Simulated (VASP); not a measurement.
# CuO (P-6m2) in VASP: settings compared

The runs below take CuO through atomic charges, electron localisation function, with PBE, LDA.

All numbers are computed with VASP 6.6.1; they aren't measurements. Logs are shortened: lines on timing, memory, paths and dates and some standing lists are left out, and cuts for length are marked.

### 1 Starting point

Symmetry: P-6m2, No. 187, hexagonal system. The conventional cell has a = 2.836 Å, b = 2.836 Å, c = 2.768 Å, α = 90.00°, β = 90.00°, γ = 120.00°. Around Cu (site symmetry -6m2) lie 6 O at 2.14 Å. Around O (site symmetry -6m2) lie 6 Cu at 2.14 Å.

Measurements of this composition are mostly on another form, of space group No. 15.

### 2 Atomic charges, PBE

Contents of INCAR:

```
PREC = Accurate
ENCUT = 520
EDIFF = 1E-6
ISMEAR = 0
SIGMA = 0.02
LREAL = F
LASPH = T
NELM = 60
ALGO = Normal
ISIF = 2
LWAVE = F
LCHARG = T
GGA = PE
LORBIT = 10
LELF = T
LVHAR = T
```

Contents of KPOINTS:

```
regular mesh
0
Gamma
  11 11 10
```

Contents of POSCAR:

```
CuO
1.0
    2.8363251100      0.0000000000      0.0000000000
   -1.4181625500      2.4563296000      0.0000000000
    0.0000000000      0.0000000000      2.7681127800
Cu O
1 1
Direct
    0.0000000000      0.0000000000      0.0000000000
    0.6666666667      0.3333333333      0.5000000000
```

Potentials or basis: VASP PAW PBE potentials, release 64 (Cu, O).

The run is started by

```
> cat potpaw_PBE.64/Cu/POTCAR potpaw_PBE.64/O/POTCAR > POTCAR
> mpirun -np 1 vasp_std > vasp.out
```

OUTCAR:

```text
PREC = Accurate
   ENCUT = 520
   EDIFF = 1E-6
   ISMEAR = 0
   LREAL = F
   LASPH = T
   NELM = 60
   ISIF = 2
   GGA = PE
   LORBIT = 10

 ion  position               nearest neighbor table
   1  0.000  0.000  0.000-   2 2.14   2 2.14   2 2.14   2 2.14   2 2.14   2 2.14
   2  0.667  0.333  0.500-   1 2.14   1 2.14   1 2.14   1 2.14   1 2.14   1 2.14

  LATTYP: Found a hexagonal cell.
 ALAT       =     2.8363251100
 C/A-ratio  =     0.9759504544

  Lattice vectors:

 A1 = (   2.8363251100,   0.0000000000,   0.0000000000)
 A2 = (  -1.4181625500,   2.4563296000,   0.0000000000)
 A3 = (   0.0000000000,   0.0000000000,   2.7681127800)

Analysis of symmetry for initial positions (statically):
=====================================================================
 Subroutine PRICEL returns:
 Original cell was already a primitive cell.

 Routine SETGRP: Setting up the symmetry group for a
 hexagonal supercell.

 Subroutine GETGRP returns: Found 12 space group operations
 (whereof 12 operations were pure point group operations)
 out of a pool of 24 trial point group operations.

The static configuration has the point symmetry D_3h.

Analysis of symmetry for dynamics (positions and initial velocities):
=====================================================================
 Subroutine PRICEL returns:
 Original cell was already a primitive cell.

 Routine SETGRP: Setting up the symmetry group for a
 hexagonal supercell.

 Subroutine GETGRP returns: Found 12 space group operations
 (whereof 12 operations were pure point group operations)
 out of a pool of 24 trial point group operations.

The dynamic configuration has the point symmetry D_3h.

 Subroutine INISYM returns: Found 12 space group operations
 (whereof 12 operations are pure point group operations),
 and found     1 'primitive' translations

----------------------------------------------------------------------------------------

                                     Primitive cell

  volume of cell :      19.2853

  direct lattice vectors                    reciprocal lattice vectors
     2.836325110  0.000000000  0.000000000     0.352568892  0.203555744  0.000000000
    -1.418162550  2.456329600  0.000000000     0.000000000  0.407111489  0.000000000
     0.000000000  0.000000000  2.768112780     0.000000000  0.000000000  0.361256957

  length of vectors
     2.836325110  2.836325109  2.768112780     0.407111488  0.407111489  0.361256957

  position of ions in fractional coordinates (direct lattice)
     0.000000000  0.000000000  0.000000000
     0.666666667  0.333333333  0.500000000
[... 97 lines left out ...]
     AMIX_MAG =   1.60;   BMIX_MAG =  1.00
  volume/ion in A,a.u.               =       9.64        65.07
  Fermi-wavevector in a.u.,A,eV,Ry     =   1.569696  2.966296 33.524031  2.463947
  Thomas-Fermi vector in A             =   2.671540
   LORBIT       =     10    0 simple, 1 ext, 2 COOP (PROOUT), +10 PAW based schemes
   GGA     = PE    functional components
   LHFCALC =     F    Hartree Fock is set to
   AEXX    =    0.0000 exact exchange contribution
   IVDW    =     0    specifies the selected vdW correction
   LEPSILON=     F    determine dielectric tensor
   LRPA    =     F    only Hartree local field effects (RPA)
 non-spin polarized calculation
 Gauss-broadening in eV      SIGMA  =   0.02
  energy-cutoff  :      520.00
  volume of cell :       19.29
 maximum number of plane-waves:       533
 NGX is ok and might be reduce to    24
   NGX = 11   NGY = 11   NGZ = 11

 number of electron      17.0000005 magnetization

 Free energy of the ion-electron system (eV)
  ---------------------------------------------------
  ext. energy  EPLUGINS =         0.00000000
  ---------------------------------------------------
  free energy    TOTEN  =        -9.13602953 eV

  energy without entropy =       -9.13485913  energy(sigma->0) =       -9.13544433

 E-fermi :   5.7485     XC(G=0): -12.3484

 val. band max:        5.7462885439   @ k =   0.3636   0.0000   0.3000
 cond. band min:       5.7547228248   @ k =   0.2727   0.0000   0.3000
 fundamental gap:      0.0084342809
 Fermi energy:         5.7484517062

 k-point     1 :       0.0000    0.0000    0.0000
  band No.  band energies     occupation
      1     -13.4648      2.00000
      2       2.1981      2.00000
      3       2.1981      2.00000
      4       2.5524      2.00000
      5       3.1497      2.00000
      6       4.0172      2.00000
      7       4.0172      2.00000
      8       5.6242      2.00000
      9       5.6242      2.00000
     10       6.8557      0.00000
     11      20.9325      0.00000
     12      22.4416      0.00000
[... 331 lines left out ...]
 k-point    24 :       0.1818    0.0909    0.1000
  band No.  band energies     occupation
      1     -12.8721      2.00000
      2       0.6556      2.00000
      3       1.8391      2.00000
      4       2.3693      2.00000
      5       3.0252      2.00000
      6       3.8887      2.00000
      7       4.5218      2.00000
      8       4.9860      2.00000
      9       5.3011      2.00000
     10       9.8279      0.00000
     11      18.0753      0.00000
     12      20.9235      0.00000

 [... further k-points ...]

------------------------ aborting loop because EDIFF is reached ----------------------------------------

  FORCE on cell =-STRESS in cart. coord.  units (eV):
  Direction    XX          YY          ZZ          XY          YZ          ZX
  --------------------------------------------------------------------------------------
  -------------------------------------------------------------------------------------
  Total        0.3503496      0.3503496     -0.8979970      0.0000000      0.0000000      0.0000000
  in kB       29.1062190     29.1062190    -74.6034682      0.0000001      0.0000000      0.0000000
  external PRESSURE =      -5.4636767 kB  Pullay stress =       0.0000000 kB

 VOLUME and BASIS-vectors are now :
 -----------------------------------------------------------------------------
  energy-cutoff  :      520.00
  volume of cell :       19.29
      direct lattice vectors                 reciprocal lattice vectors
     2.836325110  0.000000000  0.000000000     0.352568892  0.203555744  0.000000000
    -1.418162550  2.456329600  0.000000000     0.000000000  0.407111489  0.000000000
     0.000000000  0.000000000  2.768112780     0.000000000  0.000000000  0.361256957

 POSITION                                       TOTAL-FORCE (eV/Angst)
 -----------------------------------------------------------------------------------
      0.00000      0.00000      0.00000         0.000000     -0.000000      0.000000
      1.41816      0.81878      1.38406         0.000000      0.000000      0.000000
 -----------------------------------------------------------------------------------
    total drift:                                0.000000     -0.000000      0.000000

  FREE ENERGIE OF THE ION-ELECTRON SYSTEM (eV)
  ---------------------------------------------------
  free  energy   TOTEN  =        -9.1360295320 eV

  energy  without entropy=       -9.1348591281  energy(sigma->0) =       -9.13544433

 total charge

# of ion       s       p       d       tot
------------------------------------------
    1        0.304   0.326   9.142   9.773
    2        1.586   3.315   0.000   4.901
--------------------------------------------------
tot          1.890   3.641   9.142  14.674
```

OSZICAR:

```text
N       E                     dE             d eps       ncg     rms          rms(c)
DAV:   1     0.109876649542E+03    0.10988E+03   -0.88254E+03  2368   0.218E+03
DAV:   2    -0.286625685256E+01   -0.11274E+03   -0.10257E+03  2376   0.344E+02
DAV:   3    -0.119837340864E+02   -0.91175E+01   -0.85728E+01  2804   0.110E+02
DAV:   4    -0.121519434232E+02   -0.16821E+00   -0.16718E+00  2592   0.149E+01
DAV:   5    -0.121544633261E+02   -0.25199E-02   -0.25196E-02  2924   0.184E+00    0.116E+01
DAV:   6    -0.112775227247E+02    0.87694E+00   -0.19197E+01  3004   0.151E+02    0.106E+01
DAV:   7    -0.915144093244E+01    0.21261E+01   -0.59733E+00  2868   0.119E+02    0.171E+00
DAV:   8    -0.916274893146E+01   -0.11308E-01   -0.47974E-01  2824   0.873E+00    0.111E+00
DAV:   9    -0.913830434810E+01    0.24445E-01   -0.21513E-02  4196   0.802E+00    0.429E-01
DAV:  10    -0.913609836660E+01    0.22060E-02   -0.47866E-03  3540   0.253E+00    0.168E-01
DAV:  11    -0.913605937628E+01    0.38990E-04   -0.18392E-03  2752   0.546E-01    0.567E-02
DAV:  12    -0.913602585700E+01    0.33519E-04   -0.15475E-04  2832   0.570E-01    0.218E-02
DAV:  13    -0.913602988391E+01   -0.40269E-05   -0.22211E-05  3404   0.144E-01    0.672E-03
DAV:  14    -0.913602953201E+01    0.35190E-06   -0.19206E-06  2292   0.423E-02
   1 F= -.91360295E+01 E0= -.91354443E+01  d E =-.117040E-02
```

stdout:

```text
POSCAR found type information on POSCAR CuO
 POSCAR found :  2 types and       2 ions
 scaLAPACK will be used
 LDA part: xc-table for (Slater+PW92), standard interpolation
 POSCAR, INCAR and KPOINTS ok, starting setup
 FFT: planning ... GRIDC
 FFT: planning ... GRID_SOFT
 FFT: planning ... GRID
 WAVECAR not read
 entering main loop
```

Wall time 11 s (1 thread of Intel Xeon 6975P-C (Granite Rapids), shared host); peak memory 0.15 GiB.

Results:

* Free energy: -9.1360 eV
* Pressure: -0.5 GPa
* Band gap on the k mesh: none (metal or under the smearing width)
* Valence electrons inside the program's atomic spheres: Cu 9.77; O 4.90

Caveat: an odd number of electrons without spin polarisation forces a metal; a magnetic or distorted state may lie lower; the run has no spin polarisation; semilocal functionals often make such compounds metallic where correlation or magnetic order opens a gap, which also shifts bond lengths. With open d or f shells a metallic result of PBE can be an artefact of self-interaction; +U or a hybrid may open a gap.

### 3 Electron localisation function, PBE

Contents of INCAR:

```
SYSTEM = CuO
PREC     = Accurate       ! precision mode
ENCUT    = 520            ! plane-wave cutoff, eV
EDIFF    = 1E-6           ! SCF threshold, eV
ISMEAR   = 0              ! smearing method
SIGMA    = 0.02           ! smearing width, eV
LREAL    = .FALSE.        ! projectors in reciprocal space
LASPH    = .TRUE.         ! aspherical terms in the spheres
NELM     = 60             ! most SCF steps
ALGO     = Normal         ! electronic algorithm
ISIF     = 2              ! what is computed and relaxed
LWAVE    = .FALSE.        ! write WAVECAR
LCHARG   = .TRUE.         ! write CHGCAR
GGA      = PE             ! functional
LELF     = .TRUE.         ! ELF
```

Contents of KPOINTS:

```
Automatic mesh
0
G
  11 11 10
  0 0 0
```

POSCAR is that of step 2.

Potentials or basis: VASP PAW PBE potentials, release 64 (Cu, O).

The run is started by

```
> cat potpaw_PBE.64/Cu/POTCAR potpaw_PBE.64/O/POTCAR > POTCAR
> mpirun -np 1 vasp_std > vasp.out
```

Run time: 8.8 s. Hardware: 1 thread of Intel Xeon 6975P-C (Granite Rapids), shared host; peak memory 0.15 GiB.

Results (log left out):

| Quantity | Value |
| --- | --- |
| Free energy | -9.1360 eV |
| Pressure | -0.5 GPa |
| Band gap on the k mesh | none (metal or under the smearing width) |

Stress tensor (GPa, compression positive):
```
 2.91  0.00  0.00
 0.00  2.91  0.00
 0.00  0.00 -7.46
```

Levels at points of the mesh, in eV from the Fermi level:
```
           k point  band 5  band 6  band 7  band 8  band 9  band 10  band 11  band 12
(0.00, 0.00, 0.00)   -2.60   -1.73   -1.73   -0.12   -0.12     1.11    15.18    16.69
(0.00, 0.00, 0.50)   -2.19   -2.19   -1.51   -0.18   -0.18     7.16     7.65    21.05
```

Caveat: an odd number of electrons without spin polarisation forces a metal; a magnetic or distorted state may lie lower; the run has no spin polarisation; semilocal functionals often make such compounds metallic where correlation or magnetic order opens a gap, which also shifts bond lengths.

### 4 Atomic charges, LDA

Contents of INCAR:

```
  ALGO = Fast
  EDIFF = 1E-7
  ENCUT = 520
  ISIF = 2
  ISMEAR = 0
  LASPH = T
  LCHARG = F
  LORBIT = 11
  LREAL = F
  LWAVE = F
  NELM = 80
  PREC = Accurate
  SIGMA = 0.02
```

Contents of KPOINTS:

```
k-points
0
Gamma
  11 11 10
```

POSCAR is that of step 3.

Potentials or basis: VASP PAW LDA potentials, release 64 (Cu, O).

The run is started by

```
> cat potpaw_LDA.64/Cu/POTCAR potpaw_LDA.64/O/POTCAR > POTCAR
> mpirun -np 1 vasp_std > vasp.out
```

OUTCAR:

```text
EDIFF = 1E-7
   ENCUT = 520
   ISIF = 2
   ISMEAR = 0
   LASPH = T
   LORBIT = 11
   LREAL = F
   NELM = 80
   PREC = Accurate

 ion  position               nearest neighbor table
   1  0.000  0.000  0.000-   2 2.14   2 2.14   2 2.14   2 2.14   2 2.14   2 2.14
   2  0.667  0.333  0.500-   1 2.14   1 2.14   1 2.14   1 2.14   1 2.14   1 2.14

  LATTYP: Found a hexagonal cell.
 ALAT       =     2.8363251100
 C/A-ratio  =     0.9759504544

  Lattice vectors:

[... 555 lines left out ...]
  -------------------------------------------------------------------------------------
  Total       -1.3795144     -1.3795144     -2.9740018     -0.0000000     -0.0000000     -0.0000000
  in kB     -114.6067968   -114.6067969   -247.0730528     -0.0000002     -0.0000000     -0.0000000
  external PRESSURE =    -158.7622155 kB  Pullay stress =       0.0000000 kB

 VOLUME and BASIS-vectors are now :
 -----------------------------------------------------------------------------
  energy-cutoff  :      520.00
  volume of cell :       19.29
      direct lattice vectors                 reciprocal lattice vectors
     2.836325110  0.000000000  0.000000000     0.352568892  0.203555744  0.000000000
    -1.418162550  2.456329600  0.000000000     0.000000000  0.407111489  0.000000000
     0.000000000  0.000000000  2.768112780     0.000000000  0.000000000  0.361256957

 POSITION                                       TOTAL-FORCE (eV/Angst)
 -----------------------------------------------------------------------------------
      0.00000      0.00000      0.00000         0.000000     -0.000000      0.000000
      1.41816      0.81878      1.38406        -0.000000      0.000000      0.000000
 -----------------------------------------------------------------------------------
    total drift:                               -0.000000      0.000000      0.000000

  FREE ENERGIE OF THE ION-ELECTRON SYSTEM (eV)
  ---------------------------------------------------
  free  energy   TOTEN  =       -10.9105539366 eV

  energy  without entropy=      -10.9093885772  energy(sigma->0) =      -10.90997126

 total charge

# of ion       s       p       d       tot
------------------------------------------
    1        0.312   0.334   9.146   9.793
    2        1.573   3.289   0.000   4.862
--------------------------------------------------
tot          1.885   3.623   9.146  14.654
```

OSZICAR:

```text
N       E                     dE             d eps       ncg     rms          rms(c)
DAV:   1     0.105866164641E+03    0.10587E+03   -0.87939E+03  2396   0.221E+03
DAV:   2    -0.487985060000E+01   -0.11075E+03   -0.10097E+03  2372   0.343E+02
DAV:   3    -0.136631166059E+02   -0.87833E+01   -0.82382E+01  2816   0.109E+02
DAV:   4    -0.138321060315E+02   -0.16899E+00   -0.16712E+00  2604   0.149E+01
DAV:   5    -0.138346930794E+02   -0.25870E-02   -0.25868E-02  2948   0.187E+00    0.115E+01
RMM:   6    -0.130788370735E+02    0.75586E+00   -0.18712E+01  2708   0.884E+01    0.107E+01
RMM:   7    -0.109597327843E+02    0.21191E+01   -0.61608E+00  2612   0.491E+01    0.184E+00
RMM:   8    -0.109345544502E+02    0.25178E-01   -0.18865E-01  3064   0.421E+00    0.108E+00
RMM:   9    -0.109230705853E+02    0.11484E-01   -0.67100E-02  3000   0.379E+00    0.863E-01
RMM:  10    -0.109111206058E+02    0.11950E-01   -0.27116E-02  2871   0.260E+00    0.259E-01
RMM:  11    -0.109105012645E+02    0.61934E-03   -0.63128E-03  2963   0.124E+00    0.612E-02
RMM:  12    -0.109105531893E+02   -0.51925E-04   -0.14242E-03  2989   0.347E-01    0.314E-02
RMM:  13    -0.109105653769E+02   -0.12188E-04   -0.37177E-04  2805   0.400E-01    0.355E-02
RMM:  14    -0.109105521965E+02    0.13180E-04   -0.90110E-05  2958   0.158E-01    0.645E-03
RMM:  15    -0.109105539114E+02   -0.17149E-05   -0.27237E-05  3111   0.547E-02    0.387E-03
RMM:  16    -0.109105539064E+02    0.50400E-08   -0.30566E-06  2707   0.303E-02    0.228E-03
RMM:  17    -0.109105539326E+02   -0.26240E-07   -0.10975E-06  2335   0.130E-02    0.420E-04
RMM:  18    -0.109105539366E+02   -0.39504E-08   -0.90212E-08  1677   0.401E-03
   1 F= -.10910554E+02 E0= -.10909971E+02  d E =-.116536E-02
```

Wall time 17 s (1 thread of AMD EPYC 9R45 (Zen 5), shared host); peak memory 0.11 GiB.

What came out:

| Item | Value |
| --- | --- |
| Free energy | -10.9106 eV |
| Pressure | -15.9 GPa |
| Band gap on the k mesh | none (metal or under the smearing width) |
| Valence electrons inside the program's atomic spheres | Cu 9.79; O 4.86 |

Stress tensor (GPa, compression positive):
```
-11.46   0.00   0.00
  0.00 -11.46   0.00
  0.00   0.00 -24.71
```

Levels at points of the mesh, in eV from the Fermi level:
```
           k point  band 7  band 8  band 9  band 10  band 11  band 12
(0.00, 0.00, 0.00)   -1.78   -0.10   -0.10     1.13    15.06    16.49
(0.00, 0.00, 0.50)   -1.50   -0.17   -0.17     7.09     7.58    20.81
```

Caveat: so large a pressure means that the cell lies far from this level's equilibrium, or that cutoff or potentials fall short; an odd number of electrons without spin polarisation forces a metal; a magnetic or distorted state may lie lower; the run has no spin polarisation; semilocal functionals often make such compounds metallic where correlation or magnetic order opens a gap, which also shifts bond lengths.

### 5 Summary

```csv
task,level,potentials or basis,further INCAR settings,gap on the mesh (eV),pressure (GPa)
atomic charges,PBE,"VASP PAW PBE potentials, release 64 (Cu, O)",ALGO = Normal; EDIFF = 1e-06,none,-0.5
electron localisation function,PBE,"VASP PAW PBE potentials, release 64 (Cu, O)",ALGO = Normal; EDIFF = 1e-06,none,-0.5
atomic charges,LDA,"VASP PAW LDA potentials, release 64 (Cu, O)",ALGO = Fast; EDIFF = 1e-07,none,-15.9
```

Alike in all rows: no spin polarisation; cell as given; k mesh 11 × 11 × 10; cutoff (eV) 520; smearing gaussian 0.02 eV.

Caveats: an odd number of electrons without spin polarisation forces a metal; a magnetic or distorted state may lie lower; the run has no spin polarisation; semilocal functionals often make such compounds metallic where correlation or magnetic order opens a gap, which also shifts bond lengths; so large a pressure means that the cell lies far from this level's equilibrium, or that cutoff or potentials fall short (some runs).

Total energies depend on the potentials used, so only differences within one code and one set of settings carry meaning.
